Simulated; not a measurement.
Suppose Si₃B₅ takes space group P-43m (No. 215), with Si on 3c; B on 1a and 4e. The guess for Si₃B₅ was proposed by analogy with related compounds.

The calculation used DFT PBE, scalar-relativistic, plane waves, PAW. Cutoff 420 eV, Γ-centred mesh, Gaussian smearing, no spin polarisation.

Energies over the elements count from the elements' standard structures at the same level, with no fitted energy shifts.

Question: Give the relaxed lattice parameters and positions.

Answer:

Space group P-43m (No. 215). a = 4.526 Å, b = 4.526 Å, c = 4.526 Å, α = 90.00°, β = 90.00°, γ = 90.00°
```
atom  site  symmetry       x       y       z
  Si    3c     -42.m  0.5000  0.5000  0.0000
   B    1a      -43m  0.0000  0.0000  0.0000
   B    4e       .3m  0.2184  0.7816  0.7816
```

Si is surrounded by 4 B at 2.06 Å; around B on a site of symmetry -43m lie 4 B at 1.71 Å; around B on a site of symmetry 3m lie 1 B at 1.71 Å and 3 Si at 2.06 Å. Another local minimum with the same sites may exist.

Question: Where does its energy lie, and is it a metal?

Answer: The formation energy is +0.50 eV/atom and the gap on the 8×8×8 mesh of the 8-atom cell is 0 eV (a metal). The separate elements lie lower, so it is unstable against them.

The last run used Gaussian smearing of 0.10 eV. The cell is a metal run without spin; a magnetic state may lie lower. A later test with randomly moved atoms came back to the same energy, though modes that don't fit the test's cell weren't probed. Another cell of the same search, in C2, lies 210 meV/atom lower, so this cell isn't the stable form at this level.

Run times: 3 of the runs behind this (PBE cell relaxation; inputs of 8 atoms) needed 3.5 to 64 s of wall time each, on one thread of AMD EPYC 9R45 (Zen 5). Launch command: `dft run input.yaml --threads 1 --pin off --max-ram 2560MiB --backend cpu --events-out ev --progress --plain --runs-dir out`. The hosts were shared, and the program was a development build.
